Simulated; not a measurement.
All numbers below come from DFT PBE, scalar-relativistic, plane waves, PAW. Settings: cutoff 420 eV, Γ-centred meshes spaced at most about 0.3 Å⁻¹, and about 0.25 Å⁻¹ or finer for metals (2π included), Gaussian smearing. No spin polarisation.

Temperature and zero-point effects are left out.

Question: Order these relaxed structures of Zr₂AlN₃ by energy, lowest first, with the energy over the lowest of them.
A.

```
CELL_PARAMETERS angstrom
2.23251 -5.16285 0.00000
2.23251 5.16285 0.00000
0.00000 0.00000 3.15232
ATOMIC_POSITIONS crystal
Zr 0.65079 0.34921 0.50000
Zr 0.34921 0.65079 0.50000
Al 0.00000 0.00000 0.00000
N 0.50000 0.50000 0.00000
N 0.86559 0.13441 0.50000
N 0.13441 0.86559 0.50000
```

B.

```
CELL_PARAMETERS angstrom
-1.58040 1.58040 6.70699
1.58040 -1.58040 6.70699
1.58040 1.58040 -6.70699
ATOMIC_POSITIONS crystal
Zr 0.83341 0.83341 0.00000
Zr 0.16659 0.16659 0.00000
Al 0.50000 0.50000 0.00000
N 0.00000 0.00000 0.00000
N 0.65076 0.65076 0.00000
N 0.34924 0.34924 0.00000
```

Answer: B (0 meV/atom), A (209 meV/atom). Forms: B I4/mmm; A Cmmm. Counting N atoms around Al and Zr (those within 1.25 times the shortest such distance or 1.15 times the sum of covalent radii, 1.27 where that leaves under three; a plus sign parts nearer from farther groups): B has Zr 5+1, Al 2+4; A has Zr 5, Al 6. Both come from invented guesses. The lowest form computed isn't among them: it has Zr and Al ordered on rock salt sites, space group P-3m1 (No. 164), 11.0 Å³/atom and lies 29 meV/atom below the best shown.

Cells relaxed within their symmetry can be saddle points. Some candidate types were left out of the draw beforehand, so a known form may be missing.
